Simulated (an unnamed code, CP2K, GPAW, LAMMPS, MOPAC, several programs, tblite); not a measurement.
Zn2SeS (ordering on rocksalt) from semi-empirical methods to plane-wave DFT

An ordered 4-atom cell of Zn2SeS on the rocksalt lattice (R-3m), relaxed with r2SCAN in the unnamed code, was computed with several methods. Space group R-3m (No. 166), trigonal; a = 3.666 Å, c = 18.022 Å in the conventional setting, 17.48 Å³ an atom. S has 6 Zn at 2.56 Å; Se has 6 Zn at 2.63 Å; Zn has 3 S at 2.56 Å and 3 Se at 2.63 Å. These are computed values for a spin-unpolarised cell that may be hypothetical; none is a measurement.

```xyz
4
Lattice="1.8332 1.0584 6.0074 -1.8332 1.0584 6.0074 0.0000 -2.1168 6.0074" Properties=species:S:1:pos:R:3 pbc="T T T"
S     1.8332    1.0584    6.0074
Se    0.0000    0.0000    9.0110
Zn    0.0000    0.0000    4.5712
Zn    0.0000    0.0000   13.4508
```

Gaps and times are for a single point on this cell; volume and bulk modulus come from each method's own relaxation or energy curve at fixed shape, which is too stiff where a cell has free coordinates or axes. Times are rough, from shared hosts (Intel Xeon Platinum 8488C), and each method has its own mesh and cell size. A double dagger marks a value from a curve with shape and coordinates held. A star marks a curve whose lowest point is an end point. PM7 (MOPAC), GFN1-xTB (tblite), GFN2-xTB (tblite) treat a cluster of cells at its zone centre, which samples few k points: where these miss a band edge, the gap comes out too large for that reason alone. Gaps from k meshes are read at a limited set of points (mesh, symmetry points, PBE's band edges), so each method's own least gap may be somewhat smaller. Force fields have no electrons; where one was fitted to this phase, its volume and modulus reflect the fit. xTB and the PM methods were fitted mostly to molecules, and can miss a solid's gap by electronvolts. Minimal bases can be far off for gaps. d marks a direct gap, i an indirect one (no mark: not told apart), a dash a value that wasn't computed or didn't pass its checks.

| method | kind | gap (eV) | own volume (Å³/atom) | bulk modulus (GPa) | atoms computed | processor time |
| --- | --- | --- | --- | --- | --- | --- |
| CdTeZnSeHgS0.sw (LAMMPS) | force field | – | 19.35 | 277‡ | 4 | – |
| light PBE (260 eV and a coarse mesh) | light plane-wave | overlap 0.37 | – | – | 4 | 1.5 s |
| PBE | semilocal | overlap 0.37 | 17.96 | 77‡ | 4 | 7.1 s |
| GFN1-xTB (tblite) | tight binding | 0 | – | – | 108 | – |
| GFN2-xTB (tblite) | tight binding | 1.11 | 19.22*‡ | 54*‡ | 108 | – |
| r2SCAN | semilocal | overlap 0.28 | 17.48 | 89‡ | 4 | 17 s |
| PBE/single zeta (GPAW) | small basis | overlap 0.26 | – | – | 4 | – |
| PBE/SZV (CP2K) | small basis | overlap 0.23 | 18.31‡ | 91‡ | 4 | – |
| PM7 (MOPAC) | semi-empirical | 2.25 | – | – | 108 | – |
| PBE/DZVP (CP2K) | small basis | overlap 0.35 | 18.12‡ | 77‡ | 4 | – |

Volumes against r2SCAN's: CdTeZnSeHgS0.sw (LAMMPS) +10.7 %, PBE +2.7 %.

With PBE and r2SCAN the bands overlap or touch, or nearly. Semilocal functionals can close a real gap, so this doesn't show a metal; small gaps of other methods may in turn close between the points read or with spin-orbit coupling, and the solid may be a semimetal.

The runs are scalar-relativistic, without spin-orbit coupling.
